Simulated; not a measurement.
**Two states of TiGePd**

```xyz
9
Lattice="6.5992 0.0000 0.0000 0.0274 3.7003 0.0000 0.0000 0.0000 14.6781" Properties=species:S:1:pos:R:3 pbc="T T T"
Pd    5.0274    1.9990    3.3879
Pd    4.9813    1.7920    0.3523
Pd    0.5245    1.8913    1.7268
Ti    3.5852    0.0859    5.2484
Ti    0.3911    3.1965    4.3437
Ti    2.7928    3.4128    1.9066
Ge    2.4625    1.8188    3.7542
Ge    2.2204    1.9616    0.0142
Ge    5.6495    0.4364    1.9173
```

The numbers come from plane-wave PAW DFT: r2SCAN, 500 eV, 3×5×1 (shifted by 0, 0.5, 0 steps) k points, gaussian occupations (width 0.2634 eV). Nothing was relaxed.

State A: Ti4 down, Ti5 up, Ti6 down (collinear spin). State B: Ti4 up, Ti5 up, Ti6 up (collinear spin).

**Question.** Which state is lower, and how do they differ?

**Answer.** State B is lower by 3.8 meV an atom at zero smearing; in free energy at this smearing B lies -4.8 meV an atom from A. So small a gap isn't resolved on this mesh where a state is a metal.

```json
{"state": "A", "free energy (meV/atom)": "4.8", "largest moment in a small sphere (μB)": "1.35", "net moment (μB/cell)": "2.28", "gap on mesh (eV)": "metal", "pressure (GPa)": "2.1", "largest force (eV/Å)": "8.75"}
{"state": "B", "free energy (meV/atom)": "0.0", "largest moment in a small sphere (μB)": "1.32", "net moment (μB/cell)": "4.83", "gap on mesh (eV)": "metal", "pressure (GPa)": "2.1", "largest force (eV/Å)": "8.74"}
```

Origin: a slab in vacuum, so it need not be a known compound. Caveats: the exchange-correlation potential is rough where the density is thin; the k mesh is coarse if the cell is a metal; atoms or cell far from equilibrium; wide smearing; stress is the mean over slab and vacuum.

Cost: of two timed runs behind this (inputs of 9 atoms), the shorter took 68 s of wall time and the longer 77 s, on 2 threads (processor not recorded). The program was a development build.
